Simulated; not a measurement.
An input:

```yaml
crystal:
  lattice:
    - [3.1749608202, 0.0, 0.0]
    - [-1.5874804101, 2.7495967263, 0.0]
    - [0.0, 0.0, 5.1543210931]
  atoms:
    - { symbol: Mg, position: [0.3333333333, 0.6666666667, 0.25] }
    - { symbol: Mg, position: [0.6666666667, 0.3333333333, 0.75] }
hamiltonian:
  xc: pbesol
  pseudopotentials:
    kind: paw
    paw:
      Mg: "pseudopotentials/Mg.paw"
basis:
  ecutwfc: 420
  fft_grid_basis: typed
kpoints:
  mp_grid: { grid: [19, 19, 10], shift: [0, 0, 0] }
magnetization:
  spin_polarized: false
scf:
  occupations: { method: fermi_dirac, width: 0.1 }
```

Terminal output

```
Warning: the record states the generating functional pbe (its physics header spells it `PBE`), which answers neither for hamiltonian.xc's functional nor for the pbesol family's — results may be inconsistent (PPs are generated against a specific XC)
Engine: dft, x86_64-unknown-linux-gnu
Pseudopotentials: kind: paw
Pseudopotential: Mg, paw, valence charge 10, recommended cutoff 420 eV (normal) 
Functional definition: PBEsol
  exchange = pbesol_x
  correlation = pbesol_c
Crystal: 2 atoms, lattice volume = 44.997 Å³
Basis set: ecut = 420 eV, 881 PW (Γ)
Bands: 14, of which v1, the nominal top of the filled ones, is band 10 counted from 1 (9 counted from 0)
Symmetry: 24 space group operations
Space group: P63/mmc (ITA 194), of the structure as read, at distance tolerance 3.6e-5 Å
k-points: 240 of 3610
Non-local potential: Mg, projectors of the file, l = 0: 3, l = 1: 2, l = 2: 1
PAW form: soft (Blöchl's): semilocal exchange-correlation on the pseudo side does not see the compensation charge
PAW frozen core: Mg, regenerated for the run's functional, and the local potential with it (the file was generated under x = pbe(κ = 0.804, μ = 0.2195149727645171), c = pbe(β = 0.06672455060314922))
PAW one-centre angular grid: Mg, 110 points (default); XC on 64 Gauss nodes
Initial density: superposition of atomic densities (neutral atoms: chi_scale 0, normalization atom), corrected by the library's trained network
Initial wavefunctions: pseudopotential atomic-orbital guess
Functional: x = pbesol(κ = 0.804, μ = 0.12345679012345678), c = pbesol(β = 0.046)
SCF iter   1: F=—  HF=-3824.115154 eV  |F-HF|=—  |Δ(HF+E_count)|=         —  Δρ=2.03e-3  dr2=9.10e-4  ethr=1.77e-3  ⟨swp⟩=5.0  Hψ=16795  notcnv=0
SCF iter   2: F=—  HF=-3824.113895 eV  |F-HF|=—  |Δ(HF+E_count)|=   1.26e-3  Δρ=9.18e-4  dr2=2.53e-4  ethr=4.55e-6  ⟨swp⟩=2.3  Hψ=7674  notcnv=0
SCF iter   3: F=—  HF=-3824.113799 eV  |F-HF|=—  |Δ(HF+E_count)|=   9.60e-5  Δρ=1.45e-4  dr2=8.65e-6  ethr=1.26e-6  ⟨swp⟩=2.0  Hψ=5640  notcnv=0
SCF iter   4: F=—  HF=-3824.113800 eV  |F-HF|=—  |Δ(HF+E_count)|=   1.64e-7  Δρ=4.16e-5  dr2=3.42e-7  ethr=4.33e-8  ⟨swp⟩=2.0  Hψ=5504  notcnv=0
iter 5 did not close the SCF: its close was put off for the readings that it lacked (scf_convergence_deferred on its scf_iter line)
SCF iter   5: F=-3824.113799 eV  HF=-3824.113799 eV  |F-HF|=2.35e-8  |Δ(HF+E_count)|=   3.42e-7  Δρ=9.49e-6  dr2=1.84e-8  ethr=1.71e-9  ⟨swp⟩=2.0  Hψ=5592  notcnv=0
SCF iter   6: F=-3824.113799 eV  HF=-3824.113799 eV  |F-HF|=1.14e-11  |Δ(HF+E_count)|=   1.53e-8  Δρ=3.36e-7  dr2=1.91e-11  ethr=9.21e-11  ⟨swp⟩=1.0  Hψ=9971  notcnv=0
SCF 1 converged in 6 iterations: F = -3824.113799 eV  dr2 = 1.91e-11
SCF converged after 6 iterations
Free energy (F): -3824.113799 eV
Harris-Foulkes:  -3824.113799 eV  (|F-HF|=1.14e-11)
Internal energy: -3824.084975 eV  (E = F + TS)
E sigma→0 (E₀):  -3824.099387 eV
Entropy (-TS):   -0.028824 eV (-14.412 meV/atom)
Fermi energy:    5.775386 eV
--- Per-component energies (eV) ---
  E_band       = -708.804338
  E_kinetic    = 149.977620
  E_local      = -3224.968998  (includes V_loc(G=0)·N_el)
  E_nonlocal   = 192.729503
  E_hartree    = 1150.119985
  E_xc         = -56.369479
  E_vxc        = -73.084956  (∫ρ·V_xc dr)
  E_paw        = -562.515201  (= ΣΔE_a)
  E_vpaw       = -53.697346  (= ΣTr[D̂ρ^β])
  E_aug_tail   = -0.000005  (compensation charges beyond the density's cutoff)
  E_ewald      = -1473.176125
  E_core_change = 0.117725  (= ΣΔE_core)
  E_smearing   = -0.028824  (= −TS)
  E_closure    = 0.000000  (closes the sum)
  Σ components = -3824.113799   (vs F -3824.113799, Δ=0.00e0)
```

A run of the calculation behind this (2 atoms in its input) took 0.89 s (wall time) on 4 threads (processor not recorded). The program was a development build.
